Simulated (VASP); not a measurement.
# GaP (Imm2) in VASP: relaxation of the atoms with PBE

Aim: the relaxation of the atoms of GaP with PBE.

Program: VASP 6.6.1. These are calculated values, not measurements. Logs are shortened: lines on timing, memory, paths and dates and some standing lists are left out, and cuts for length are marked.

### Step 1. The structure

It takes space group Imm2 (No. 44, orthorhombic). Conventional cell: a = 3.835 Å, b = 3.873 Å, c = 5.450 Å, α = 90.00°, β = 90.00°, γ = 90.00°. Ga (site symmetry mm2) has 4 P at 2.35 to 2.37 Å as nearest neighbours. Around P (site symmetry mm2) lie 4 Ga at 2.35 to 2.37 Å.

The cell was built by a generator and needn't be a form met in nature.

### Step 2. Relaxation of the atoms, PBE

File INCAR:

```
ALGO = Fast
EDIFF = 1E-6
EDIFFG = -0.01
ENCUT = 520
GGA = PE
IBRION = 2
ISIF = 2
ISMEAR = 0
LASPH = T
LCHARG = F
LREAL = F
LWAVE = F
NELM = 60
NSW = 60
PREC = Accurate
SIGMA = 0.02
```

File KPOINTS:

```
k-points
0
Gamma
  8 8 8
```

File POSCAR:

```
GaP
1.0
    0.0136262500      2.7252500000      2.7252500000
    2.7252500000      0.0136262500      2.7252500000
    2.7388762500      2.7388762500      0.0000000000
Ga P
1 1
Direct
    0.0000000000      0.0000000000      0.0000000000
    0.2500000000      0.2500000000      0.2500000000
```

Potentials or basis: VASP PAW PBE potentials, release 64 (Ga_d, P).

On the command line:

```
> cat potpaw_PBE.64/Ga_d/POTCAR potpaw_PBE.64/P/POTCAR > POTCAR
> mpirun -np 1 vasp_std > vasp.out
```

OUTCAR:

```text
EDIFF = 1E-6
   EDIFFG = -0.01
   ENCUT = 520
   GGA = PE
   IBRION = 2
   ISIF = 2
   ISMEAR = 0
   LASPH = T
   LREAL = F
   NELM = 60
   NSW = 60
   PREC = Accurate

 ion  position               nearest neighbor table
   1  0.000  0.000  0.000-   2 2.35   2 2.35   2 2.37   2 2.37
   2  0.250  0.250  0.250-   1 2.35   1 2.35   1 2.37   1 2.37

  LATTYP: Found a body centered orthorhombic cell.
 ALAT       =     3.8348150833
 B/A-ratio  =     1.0100502513
 C/A-ratio  =     1.4213201632

  Lattice vectors:

 A1 = (   2.7252500000,   0.0136262500,  -2.7252500000)
 A2 = (  -2.7252500000,  -0.0136262500,  -2.7252500000)
 A3 = (   0.0136262500,   2.7252500000,   2.7252500000)

Analysis of symmetry for initial positions (statically):
=====================================================================
 Subroutine PRICEL returns:
 Original cell was already a primitive cell.

 Routine SETGRP: Setting up the symmetry group for a
 body centered orthorhombic supercell.

 Subroutine GETGRP returns: Found  4 space group operations
 (whereof  4 operations were pure point group operations)
 out of a pool of  8 trial point group operations.

The static configuration has the point symmetry C_2v.

Analysis of symmetry for dynamics (positions and initial velocities):
=====================================================================
 Subroutine PRICEL returns:
 Original cell was already a primitive cell.

 Routine SETGRP: Setting up the symmetry group for a
 body centered orthorhombic supercell.

 Subroutine GETGRP returns: Found  4 space group operations
 (whereof  4 operations were pure point group operations)
 out of a pool of  8 trial point group operations.

The dynamic configuration has the point symmetry C_2v.

 Subroutine INISYM returns: Found  4 space group operations
 (whereof  4 operations are pure point group operations),
 and found     1 'primitive' translations

----------------------------------------------------------------------------------------

                                     Primitive cell

  volume of cell :      40.4798

  direct lattice vectors                    reciprocal lattice vectors
     0.013626250  2.725250000  2.725250000    -0.184391363  0.184391363  0.183469406
     2.725250000  0.013626250  2.725250000     0.184391363 -0.184391363  0.183469406
     2.738876250  2.738876250  0.000000000     0.182556623  0.182556623 -0.183469406

  length of vectors
     3.854109599  3.854109599  3.873355938     0.318843806  0.318843806  0.316725219

  position of ions in fractional coordinates (direct lattice)
     0.000000000  0.000000000  0.000000000
     0.250000000  0.250000000  0.250000000

  ion indices of the primitive-cell ions
   primitive index   ion index
                 1           1
                 2           2

----------------------------------------------------------------------------------------

 KPOINTS: k-points

Automatic generation of k-mesh.
 Grid dimensions read from file:
 generate k-points for:    8    8    8

 Generating k-lattice:

  Cartesian coordinates                     Fractional coordinates (reciprocal lattice)
    -0.023048920  0.023048920  0.022933676     0.125000000  0.000000000  0.000000000
     0.023048920 -0.023048920  0.022933676     0.000000000  0.125000000  0.000000000
     0.022819578  0.022819578 -0.022933676     0.000000000  0.000000000  0.125000000

  Length of vectors
     0.039855476  0.039855476  0.039590652

  Shift w.r.t. Gamma in fractional coordinates (k-lattice)
     0.000000000  0.000000000  0.000000000

 Subroutine IBZKPT returns following result:
 ===========================================

 Found     95 irreducible k-points:

 Following reciprocal coordinates:
[... 61 lines left out ...]
   IALGO  =     68    algorithm
   IMIX   =      4    mixing-type and parameters
     AMIX     =   0.40;   BMIX     =  1.00
     AMIX_MAG =   1.60;   BMIX_MAG =  1.00
  volume/ion in A,a.u.               =      20.24       136.59
  Fermi-wavevector in a.u.,A,eV,Ry     =   1.249548  2.361303 21.243731  1.561370
  Thomas-Fermi vector in A             =   2.383583
   LORBIT       =      0    0 simple, 1 ext, 2 COOP (PROOUT), +10 PAW based schemes
   GGA     = PE    functional components
   LHFCALC =     F    Hartree Fock is set to
   AEXX    =    0.0000 exact exchange contribution
   IVDW    =     0    specifies the selected vdW correction
   LEPSILON=     F    determine dielectric tensor
   LRPA    =     F    only Hartree local field effects (RPA)
 conjugate gradient relaxation of ions
 non-spin polarized calculation
 RMM-DIIS sequential band-by-band and
 Gauss-broadening in eV      SIGMA  =   0.02
  energy-cutoff  :      520.00
  volume of cell :       40.48
 maximum number of plane-waves:      1106
 NGX is ok and might be reduce to    30
   NGX = 15   NGY = 15   NGZ = 15

--------------------------------------- Ionic step        1  -------------------------------------------

 number of electron      17.9999989 magnetization

 Free energy of the ion-electron system (eV)
  ---------------------------------------------------
  ext. energy  EPLUGINS =         0.00000000
  ---------------------------------------------------
  free energy    TOTEN  =        -9.11495601 eV

  energy without entropy =       -9.11495601  energy(sigma->0) =       -9.11495601

------------------------ aborting loop because EDIFF is reached ----------------------------------------

  FORCE on cell =-STRESS in cart. coord.  units (eV):
  Direction    XX          YY          ZZ          XY          YZ          ZX
  --------------------------------------------------------------------------------------
  -------------------------------------------------------------------------------------
  Total        0.6183414      0.6183414      0.6170292     -0.2301036      0.0000000     -0.0000000
  in kB       24.4737599     24.4737599     24.4218254     -9.1074275      0.0000000     -0.0000000
  external PRESSURE =      24.4564484 kB  Pullay stress =       0.0000000 kB

 VOLUME and BASIS-vectors are now :
 -----------------------------------------------------------------------------
  energy-cutoff  :      520.00
  volume of cell :       40.48
      direct lattice vectors                 reciprocal lattice vectors
     0.013626250  2.725250000  2.725250000    -0.184391363  0.184391363  0.183469406
     2.725250000  0.013626250  2.725250000     0.184391363 -0.184391363  0.183469406
     2.738876250  2.738876250  0.000000000     0.182556623  0.182556623 -0.183469406

 POSITION                                       TOTAL-FORCE (eV/Angst)
 -----------------------------------------------------------------------------------
      0.00000      0.00000      0.00000        -0.000000     -0.000000      0.077651
      1.36944      1.36944      1.36262         0.000000      0.000000     -0.077651
 -----------------------------------------------------------------------------------
    total drift:                                0.000002      0.000002      0.000438

  FREE ENERGIE OF THE ION-ELECTRON SYSTEM (eV)
  ---------------------------------------------------
  free  energy   TOTEN  =        -9.1149560110 eV

  energy  without entropy=       -9.1149560110  energy(sigma->0) =       -9.11495601

--------------------------------------- Ionic step        2  -------------------------------------------

 number of electron      17.9999990 magnetization

 Free energy of the ion-electron system (eV)
  ---------------------------------------------------
  ext. energy  EPLUGINS =         0.00000000
  ---------------------------------------------------
  free energy    TOTEN  =        -9.11525669 eV

  energy without entropy =       -9.11525669  energy(sigma->0) =       -9.11525669

 E-fermi :   4.7959     XC(G=0):  -9.8330

 val. band max:        4.6916711967   @ k =   0.0000   0.0000   0.0000
 cond. band min:       6.2744704166   @ k =   0.5000   0.5000   0.0000
 fundamental gap:      1.5827992200
 Fermi energy:         4.7959256960

 k-point     1 :       0.0000    0.0000    0.0000
  band No.  band energies     occupation
      1      -9.8988      2.00000
      2      -9.8985      2.00000
      3      -9.8983      2.00000
      4      -9.7989      2.00000
      5      -9.7988      2.00000
      6      -7.8391      2.00000
      7       4.6148      2.00000
      8       4.6518      2.00000
      9       4.6917      2.00000
     10       6.4753      0.00000
     11       8.4845      0.00000
     12       8.5467      0.00000
     13       8.6008      0.00000
[... 354 lines left out ...]
  band No.  band energies     occupation
      1      -9.9454      2.00000
      2      -9.8806      2.00000
      3      -9.8787      2.00000
      4      -9.8061      2.00000
      5      -9.7925      2.00000
      6      -7.1135      2.00000
      7       1.3932      2.00000
      8       3.5055      2.00000
      9       3.5492      2.00000
     10       7.5686      0.00000
     11       8.5165      0.00000
     12      10.2161      0.00000
     13      10.3517      0.00000

 [... further k-points ...]

------------------------ aborting loop because EDIFF is reached ----------------------------------------

  FORCE on cell =-STRESS in cart. coord.  units (eV):
  Direction    XX          YY          ZZ          XY          YZ          ZX
  --------------------------------------------------------------------------------------
  -------------------------------------------------------------------------------------
  Total        0.6237473      0.6237473      0.6221957     -0.1710858      0.0000000     -0.0000000
  in kB       24.6877246     24.6877246     24.6263122     -6.7715246      0.0000000     -0.0000000
  external PRESSURE =      24.6672538 kB  Pullay stress =       0.0000000 kB

 VOLUME and BASIS-vectors are now :
 -----------------------------------------------------------------------------
  energy-cutoff  :      520.00
  volume of cell :       40.48
      direct lattice vectors                 reciprocal lattice vectors
     0.013626250  2.725250000  2.725250000    -0.184391363  0.184391363  0.183469406
     2.725250000  0.013626250  2.725250000     0.184391363 -0.184391363  0.183469406
     2.738876250  2.738876250  0.000000000     0.182556623  0.182556623 -0.183469406

 POSITION                                       TOTAL-FORCE (eV/Angst)
 -----------------------------------------------------------------------------------
      2.73888      2.73888      0.00375         0.000000      0.000000     -0.000991
      1.36944      1.36944      1.35888        -0.000000     -0.000000      0.000991
 -----------------------------------------------------------------------------------
    total drift:                                0.000002      0.000002     -0.004691

  FREE ENERGIE OF THE ION-ELECTRON SYSTEM (eV)
  ---------------------------------------------------
  free  energy   TOTEN  =        -9.1152566923 eV

  energy  without entropy=       -9.1152566923  energy(sigma->0) =       -9.11525669

 reached required accuracy - stopping structural energy minimisation
```

Run time: 90 s. Hardware: 1 thread of Intel Xeon Platinum 8488C (Sapphire Rapids), shared host; peak memory 0.2 GiB.

What came out:

| Quantity | Value |
| --- | --- |
| Free energy | -9.1153 eV |
| Energy gained by relaxing | 0.2 meV/atom |
| Ionic steps | 2 |
| Pressure after relaxing | 2.5 GPa |
| Band gap on the k mesh | 1.58 eV, indirect (least direct gap 1.78 eV) |

Step by step:
| step | energy change (eV) | largest force (eV/Å) | pressure (GPa) |
| --- | --- | --- | --- |
| 1 | 0.0000 | 0.0777 | 2.45 |
| 2 | -0.0003 | 0.0010 | 2.47 |

Final structure:
```
CELL_PARAMETERS angstrom
0.01363 2.72525 2.72525
2.72525 0.01363 2.72525
2.73888 2.73888 0.00000
ATOMIC_POSITIONS crystal
Ga 0.00069 0.00069 0.99931
P 0.24931 0.24931 0.25069
```
